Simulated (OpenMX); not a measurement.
# MnSi (F-43m) in OpenMX: notebook

Runs on MnSi. Level: PBE. Tasks: single point.

Program: OpenMX 3.8.5. These are calculated values, not measurements. Logs are shortened: lines on timing, memory, paths and dates and some standing lists are left out, and cuts for length are marked.

## 1. The crystal as given

It takes space group F-43m (No. 216, cubic). The conventional cell has a = 5.054 Å, b = 5.054 Å, c = 5.054 Å, α = 90.00°, β = 90.00°, γ = 90.00°. Mn (site symmetry -43m) has 4 Si at 2.19 Å as nearest neighbours. Si (site symmetry -43m) is surrounded by 4 Mn at 2.19 Å.

The cell was built by a generator and needn't be a form met in nature.

## 2. Single point, PBE

MnSi.dat

```
System.CurrrentDirectory             ./
System.Name                          MnSi
DATA.PATH                            ./DFT_DATA13
level.of.stdout                      1
level.of.fileout                     0
Species.Number                       2
<Definition.of.Atomic.Species
  Mn  Mn6.0-s3p2d2           Mn_PBE13
  Si  Si7.0-s2p2d1           Si_PBE13
Definition.of.Atomic.Species>

Atoms.Number                         2
Atoms.SpeciesAndCoordinates.Unit     FRAC
<Atoms.SpeciesAndCoordinates
    1  Mn    0.0000000000    0.0000000000    0.0000000000   7.500  7.500
    2  Si    0.2500000000    0.2500000000    0.2500000000   2.000  2.000
Atoms.SpeciesAndCoordinates>

Atoms.UnitVectors.Unit               Ang
<Atoms.UnitVectors
     0.0000000000    2.5272246000    2.5272246000
     2.5272246000    0.0000000000    2.5272246000
     2.5272246000    2.5272246000    0.0000000000
Atoms.UnitVectors>

scf.XcType                           GGA-PBE
scf.SpinPolarization                 off
scf.ElectronicTemperature            580.226
scf.energycutoff                     400.0
scf.maxIter                          100
scf.EigenvalueSolver                 band
scf.Kgrid                            5 5 5
scf.Mixing.Type                      rmm-diisk
scf.Init.Mixing.Weight               0.05
scf.Min.Mixing.Weight                0.001
scf.Max.Mixing.Weight                0.3
scf.Mixing.History                   25
scf.Mixing.StartPulay                8
scf.criterion                        1.0e-8
scf.stress.tensor                    on
MD.Type                              nomd
```

Potentials or basis: OpenMX 2013 PBE set, Mn6.0-s3p2d2, Si7.0-s2p2d1, grid cutoff 400 Ry.

Started as:

```sh
$ openmx MnSi.dat -nt 1 > MnSi.std
```

MnSi.out:

```text
Required cutoff energy (Ryd) for 3D-grids = 400.0000
      Used cutoff energy (Ryd) for 3D-grids = 397.5683, 397.5683, 397.5683
  Num. of grids of a-, b-, and c-axes = 35, 35, 35

  Num.Grid1.    35
  Num.Grid2.    35
  Num.Grid3.    35

  Cell_Volume =    217.850230609630 (Bohr^3)
  GridVol     =      0.005081054941 (Bohr^3)
  Cell vectors (bohr) of the grid cell (gtv)
    gtv_a =  0.000000000000,  0.136450343017,  0.136450343017
    gtv_b =  0.136450343017,  0.000000000000,  0.136450343017
    gtv_c =  0.136450343017,  0.136450343017,  0.000000000000
    |gtv_a| =  0.192969925685
    |gtv_b| =  0.192969925685
    |gtv_c| =  0.192969925685

***********************************************************

***********************************************************
                  SCF history at MD= 1
***********************************************************

   SCF=   1  NormRD=  1.000000000000  Uele= -21.507441681099
   SCF=   2  NormRD=  1.607444925933  Uele= -21.145622437652
   SCF=   3  NormRD=  1.464919292208  Uele= -21.095182368534
   SCF=   4  NormRD=  0.890165611184  Uele= -20.836033803552
   SCF=   5  NormRD=  0.770068073389  Uele= -20.705854922042
   SCF=   6  NormRD=  0.519871394404  Uele= -20.758966188802
   SCF=   7  NormRD=  0.346104383864  Uele= -20.799148686590
   SCF=   8  NormRD=  0.241695651259  Uele= -20.810330164458
   SCF=   9  NormRD=  0.227838350343  Uele= -20.910868584060
   SCF=  10  NormRD=  0.027144554638  Uele= -20.848372308135
   SCF=  11  NormRD=  0.002441406762  Uele= -20.839288504571
   SCF=  12  NormRD=  0.000545163971  Uele= -20.838904755317
   SCF=  13  NormRD=  0.000036932318  Uele= -20.838817384894
   SCF=  14  NormRD=  0.000032286264  Uele= -20.838810657435
   SCF=  15  NormRD=  0.000001135375  Uele= -20.838821150666
   SCF=  16  NormRD=  0.000000388207  Uele= -20.838821238539
   SCF=  17  NormRD=  0.000000099356  Uele= -20.838821177898
   SCF=  18  NormRD=  0.000000050713  Uele= -20.838821170544

***********************************************************
        Total energy (Hartree) at MD = 1
***********************************************************

  Uele.        -20.838821170544

  Ukin.         56.783387050065
  UH0.        -929.928443632695
  UH1.           0.022397581000
  Una.         -56.517628165565
  Unl.          -4.770121426627
  Uxc0.         -7.093529262897
  Uxc1.         -7.093529262897
  Ucore.       839.601905805560
  Uhub.          0.000000000000
  Ucs.           0.000000000000
  Uzs.           0.000000000000
  Uzo.           0.000000000000
  Uef.           0.000000000000
  UvdW           0.000000000000
  Utot.       -108.995561314056

  Note:
[... 19 lines left out ...]
  (see also PRB 72, 045121(2005) for the energy contributions)

  Chemical potential (Hartree)      -0.191972460360

***********************************************************
           Eigenvalues (Hartree) of SCF KS-eq.
***********************************************************

   Chemical Potential (Hatree) =  -0.19197246036038
   Number of States            =  19.00000000000000
   Eigenvalues
              Up-spin           Down-spin

   kloop=0
   k1=  -0.40000 k2=  -0.40000 k3=  -0.40000

    1   -3.06971629208919  -3.06971629208919
    2   -1.92685171943500  -1.92685171943500
    3   -1.92579111635904  -1.92579111635904
    4   -1.92579104947090  -1.92579104947090
    5   -0.46938536955730  -0.46938536955730
    6   -0.31954776077666  -0.31954776077666
[... 8 lines left out ...]
   15    0.16795258326803   0.16795258326803
   16    0.16883900381729   0.16883900381729
   [... 16 higher levels ...]

   kloop=1
   k1=  -0.40000 k2=  -0.40000 k3=  -0.20000

    1   -3.06972277278639  -3.06972277278639
    2   -1.92669156928071  -1.92669156928071
    3   -1.92590319529457  -1.92590319529457
    4   -1.92589644234189  -1.92589644234189
    5   -0.47107838806101  -0.47107838806101
    6   -0.30447696992685  -0.30447696992685
[... 8 lines left out ...]
   15    0.19217646773017   0.19217646773017
   16    0.25268498823367   0.25268498823367
   [... 16 higher levels ...]

   [... 60 further k-points ...]

   kloop=62
   k1=   0.00000 k2=  -0.00000 k3=   0.00000

    1   -3.06958750766352  -3.06958750766352
    2   -1.92599510711520  -1.92599510711520
    3   -1.92570749827946  -1.92570749827946
    4   -1.92570743300524  -1.92570743300524
    5   -0.54636361174994  -0.54636361174994
    6   -0.26305454870964  -0.26305454870964
[... 8 lines left out ...]
   15    0.13126840985621   0.13126840985621
   16    0.13144228740385   0.13144228740385
   [... 16 higher levels ...]

***********************************************************
                   Mulliken populations
***********************************************************

  Total spin moment (muB)   0.000000000

                    Up spin      Down spin     Sum           Diff
      1   Mn      7.610955015  7.610955015  15.221910030   0.000000000
      2   Si      1.889044985  1.889044985   3.778089970   0.000000000

 Sum of MulP: up   =     9.50000 down          =     9.50000
              total=    19.00000 ideal(neutral)=    19.00000

  Decomposed Mulliken populations

    1   Mn          Up spin      Down spin     Sum           Diff
            multiple
  s           0    1.000310956  1.000310956   2.000621912   0.000000000
   sum over m      1.000310956  1.000310956   2.000621912   0.000000000
  s           1    0.259188532  0.259188532   0.518377064   0.000000000
   sum over m      0.259188532  0.259188532   0.518377064   0.000000000
  s           2   -0.002824123 -0.002824123  -0.005648247   0.000000000
   sum over m     -0.002824123 -0.002824123  -0.005648247   0.000000000
   sum over m+mul  1.256675365  1.256675365   2.513350730   0.000000000
  px          0    1.000515046  1.000515046   2.001030092   0.000000000
  py          0    1.000515043  1.000515043   2.001030086   0.000000000
  pz          0    1.000515043  1.000515043   2.001030086   0.000000000
   sum over m      3.001545132  3.001545132   6.003090265   0.000000000
  px          1    0.090535537  0.090535537   0.181071073   0.000000000
  py          1    0.090535328  0.090535328   0.181070656   0.000000000
  pz          1    0.090535291  0.090535291   0.181070583   0.000000000
   sum over m      0.271606156  0.271606156   0.543212312   0.000000000
   sum over m+mul  3.273151288  3.273151288   6.546302577   0.000000000
  d3z^2-r^2   0    0.565115529  0.565115529   1.130231058   0.000000000
  dx^2-y^2    0    0.565115237  0.565115237   1.130230474   0.000000000
  dxy         0    0.615577627  0.615577627   1.231155253   0.000000000
  dxz         0    0.615577365  0.615577365   1.231154730   0.000000000
  dyz         0    0.615577745  0.615577745   1.231155490   0.000000000
   sum over m      2.976963503  2.976963503   5.953927005   0.000000000
  d3z^2-r^2   1    0.022253585  0.022253585   0.044507170   0.000000000
  dx^2-y^2    1    0.022253646  0.022253646   0.044507292   0.000000000
  dxy         1    0.019885846  0.019885846   0.039771691   0.000000000
  dxz         1    0.019885859  0.019885859   0.039771718   0.000000000
  dyz         1    0.019885923  0.019885923   0.039771847   0.000000000
   sum over m      0.104164859  0.104164859   0.208329719   0.000000000
   sum over m+mul  3.081128362  3.081128362   6.162256724   0.000000000

    2   Si          Up spin      Down spin     Sum           Diff
            multiple
  s           0    0.600729173  0.600729173   1.201458347   0.000000000
   sum over m      0.600729173  0.600729173   1.201458347   0.000000000
  s           1    0.032389363  0.032389363   0.064778725   0.000000000
   sum over m      0.032389363  0.032389363   0.064778725   0.000000000
   sum over m+mul  0.633118536  0.633118536   1.266237072   0.000000000
  px          0    0.352502235  0.352502235   0.705004470   0.000000000
  py          0    0.352501997  0.352501997   0.705003994   0.000000000
  pz          0    0.352502058  0.352502058   0.705004115   0.000000000
   sum over m      1.057506290  1.057506290   2.115012579   0.000000000
  px          1    0.020490610  0.020490610   0.040981220   0.000000000
  py          1    0.020490671  0.020490671   0.040981342   0.000000000
  pz          1    0.020490703  0.020490703   0.040981407   0.000000000
   sum over m      0.061471984  0.061471984   0.122943968   0.000000000
   sum over m+mul  1.118978274  1.118978274   2.237956547   0.000000000
  d3z^2-r^2   0    0.033258448  0.033258448   0.066516896   0.000000000
  dx^2-y^2    0    0.033258557  0.033258557   0.066517115   0.000000000
  dxy         0    0.023477068  0.023477068   0.046954135   0.000000000
  dxz         0    0.023477037  0.023477037   0.046954074   0.000000000
  dyz         0    0.023477065  0.023477065   0.046954131   0.000000000
   sum over m      0.136948175  0.136948175   0.273896350   0.000000000
   sum over m+mul  0.136948175  0.136948175   0.273896350   0.000000000

***********************************************************
       xyz-coordinates (Ang) and forces (Hartree/Bohr)
***********************************************************

<coordinates.forces
  2
    1    Mn     0.00000   0.00000   0.00000  -0.000495176433 -0.000495354642 -0.000495238430
    2    Si     1.26361   1.26361   1.26361   0.000493675641  0.000493853953  0.000493737652
coordinates.forces>

***********************************************************
       Fractional coordinates of the final structure
***********************************************************

     1     Mn     0.00000000000000   0.00000000000000   0.00000000000000
     2     Si     0.25000000000000   0.25000000000000   0.25000000000000
```

It took 46 s on 1 thread of Arm Neoverse V1, shared host; peak memory 0.51 GiB.

The run converged, but a check on its numbers failed (symmetry, net force, bounds or a known fault of this set-up), so they aren't taken as properties of the crystal.

Caveat: the k mesh is coarse (spacing up to 0.43 Å⁻¹), so the values aren't converged; the basis of atomic orbitals isn't converged, which shifts pressures, moduli and gaps.

## 3. Single point, PBE, collinear spin, ferromagnetic start

MnSi.dat, as its differences from that of step 2:

```diff
@@ -14,3 +14,3 @@
 <Atoms.SpeciesAndCoordinates
-    1  Mn    0.0000000000    0.0000000000    0.0000000000   7.500  7.500
+    1  Mn    0.0000000000    0.0000000000    0.0000000000   9.500  5.500
     2  Si    0.2500000000    0.2500000000    0.2500000000   2.000  2.000
@@ -26,6 +26,6 @@
 scf.XcType                           GGA-PBE
-scf.SpinPolarization                 off
+scf.SpinPolarization                 on
 scf.ElectronicTemperature            580.226
 scf.energycutoff                     400.0
-scf.maxIter                          100
+scf.maxIter                          160
 scf.EigenvalueSolver                 band
@@ -33,7 +33,7 @@
 scf.Mixing.Type                      rmm-diisk
-scf.Init.Mixing.Weight               0.05
+scf.Init.Mixing.Weight               0.01
 scf.Min.Mixing.Weight                0.001
-scf.Max.Mixing.Weight                0.3
-scf.Mixing.History                   25
-scf.Mixing.StartPulay                8
+scf.Max.Mixing.Weight                0.2
+scf.Mixing.History                   40
+scf.Mixing.StartPulay                15
 scf.criterion                        1.0e-8
```

Potentials or basis: OpenMX 2013 PBE set, Mn6.0-s3p2d2, Si7.0-s2p2d1, grid cutoff 400 Ry.

Started as:

```sh
$ openmx MnSi.dat -nt 1 > MnSi.std
```

It took 85 s on 1 thread of Arm Neoverse V1, shared host; peak memory 0.58 GiB.

The run converged. Its results:

```yaml
Free_energy: -2966.3318 eV
Pressure: 20.6 GPa
Band_gap_on_the_k_mesh: none (metal or under the smearing width)
Net_moment: 2.06 μB per cell
Site_moments: Mn +2.35; Si -0.29 μB
```

Levels at points of the mesh, in eV from the Fermi level:
Spin up:
| k point | band 8 | band 9 | band 10 | band 11 | band 12 | band 13 |
| --- | --- | --- | --- | --- | --- | --- |
| (0.00, 0.00, 0.00) | -2.94 | -1.79 | -1.79 | 7.02 | 7.02 | 7.02 |
Spin down:
```csv
k point,band 4,band 5,band 6,band 7,band 8,band 9,band 10,band 11,band 12,band 13
"(0.00, 0.00, 0.00)",-46.37,-10.04,-1.81,-1.79,-1.79,0.54,0.54,7.47,7.47,7.47
```

Caveat: the k mesh is coarse (spacing up to 0.43 Å⁻¹), so the values aren't converged; the basis of atomic orbitals isn't converged, which shifts pressures, moduli and gaps.

## 4. Single point, PBE, non-collinear spin, ferromagnetic start

MnSi.dat, as its differences from that of step 3:

```diff
@@ -14,4 +14,4 @@
 <Atoms.SpeciesAndCoordinates
-    1  Mn    0.0000000000    0.0000000000    0.0000000000   9.500  5.500
-    2  Si    0.2500000000    0.2500000000    0.2500000000   2.000  2.000
+    1  Mn    0.0000000000    0.0000000000    0.0000000000   9.500  5.500     0.00    0.00    0.00    0.00  0  off
+    2  Si    0.2500000000    0.2500000000    0.2500000000   2.000  2.000     0.00    0.00    0.00    0.00  0  off
 Atoms.SpeciesAndCoordinates>
@@ -26,3 +26,3 @@
 scf.XcType                           GGA-PBE
-scf.SpinPolarization                 on
+scf.SpinPolarization                 nc
 scf.ElectronicTemperature            580.226
@@ -38,4 +38,3 @@
 scf.Mixing.StartPulay                15
-scf.criterion                        1.0e-8
-scf.stress.tensor                    on
+scf.criterion                        1.0e-7
 MD.Type                              nomd
```

Started as:

```sh
$ openmx MnSi.dat -nt 1 > MnSi.std
```

Run time: 2.8 min. Hardware: 1 thread of Arm Neoverse V1, shared host; peak memory 0.71 GiB.

The run converged. Its results:

```
Free energy            : -2966.3260 eV
Band gap on the k mesh : none (metal or under the smearing width)
Net moment             : 2.06 μB per cell
```

Levels at points of the mesh, in eV from the Fermi level:
| k point | band 15 | band 16 | band 17 | band 18 | band 19 | band 20 | band 21 | band 22 | band 23 | band 24 |
| --- | --- | --- | --- | --- | --- | --- | --- | --- | --- | --- |
| (0.00, 0.00, 0.00) | -1.79 | -1.79 | -1.78 | -1.78 | 0.54 | 0.54 | 6.99 | 6.99 | 7.00 | 7.48 |

Moments on the atoms (μB; x, y, z):
```
Mn   0.00  0.00  2.33
Si   0.00  0.00 -0.27
```

Caveat: the k mesh is coarse (spacing up to 0.43 Å⁻¹), so the values aren't converged; the basis of atomic orbitals isn't converged, which shifts pressures, moduli and gaps.
